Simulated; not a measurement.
Theory: DFT PBE, scalar-relativistic, plane waves, PAW. All cells share a 420 eV cutoff and Γ-centred k meshes spaced at most about 0.3 Å⁻¹ (about 0.25 or finer for metals, 2π included). No spin polarisation.

These are static total energies at zero pressure.

Two relaxed structures of ZnTe3P2Pt:

A.

```
CELL_PARAMETERS angstrom
3.70324 2.13806 3.76010
-3.70324 2.13806 3.76010
0.00000 -4.27613 3.76010
ATOMIC_POSITIONS crystal
Zn 0.00000 0.00000 0.00000
Te 0.50000 0.50000 0.00000
Te 0.00000 0.50000 0.50000
Te 0.50000 0.00000 0.50000
P 0.80293 0.80293 0.80293
P 0.19707 0.19707 0.19707
Pt 0.50000 0.50000 0.50000
```

B.

```
CELL_PARAMETERS angstrom
4.78647 0.00000 0.00000
0.00000 4.78647 0.00000
0.00000 0.00000 7.59321
ATOMIC_POSITIONS crystal
Zn 0.50000 0.50000 0.00034
Te 0.50000 0.00000 0.17969
Te 0.00000 0.50000 0.17969
Te 0.50000 0.50000 0.66512
P 0.00000 0.00000 0.37624
P 0.00000 0.00000 0.97115
Pt 0.00000 0.00000 0.67323
```

Problem. Which is lower in energy, and by how much?

Solution. A is lower, by 23 meV/atom. A has space group R-3m (No. 166), 25.5 Å³/atom and no gap on its mesh; B has space group P4mm (No. 99), 24.9 Å³/atom and no gap. Counting P or Te atoms around Pt and Zn (for each partner element, those within 1.25 times its shortest distance or 1.15 times the sum of covalent radii, where it is the nearest in units of that sum or under 1.3; a plus sign parts groups by distance over the sum of covalent radii), A has Zn 2, Pt 6 and B has Zn 5, Pt 2+4. Even the lower one lies +0.22 eV/atom against the reference forms of the elements (uncorrected), so neither is stable at this level. In A, Zn has 2 P at 2.22 Å; Te has 2 P at 2.63 Å and 2 Pt at 2.85 Å; P has 1 Zn at 2.22 Å, 3 Te at 2.63 Å and 1 Pt at 3.42 Å; Pt has 6 Te at 2.85 Å and 2 P at 3.42 Å. In B, Zn has 1 Te at 2.55 Å and 4 Te at 2.75 Å; Te on a site of symmetry 2mm is surrounded by 2 Zn at 2.75 Å, 4 P at 2.82–2.87 Å and 4 Te at 3.38 Å; P on its first site has 1 Pt at 2.26 Å and 4 Te at 2.82 Å; Pt has 2 P at 2.26 Å and 4 Te at 3.39 Å; 2 more sites not described. Both come from invented guesses. The lowest form computed isn't among them: it has space group P4/mmm (No. 123), 23.8 Å³/atom and lies 175 meV/atom below the best shown.

The k mesh leaves some 4 meV/atom of noise in the energy of each metallic cell. These runs have no spin–orbit coupling, which can matter for Pt and Te. Cells relaxed within their symmetry can be saddle points. Some candidate types were left out of the draw beforehand, so a known form may be missing.
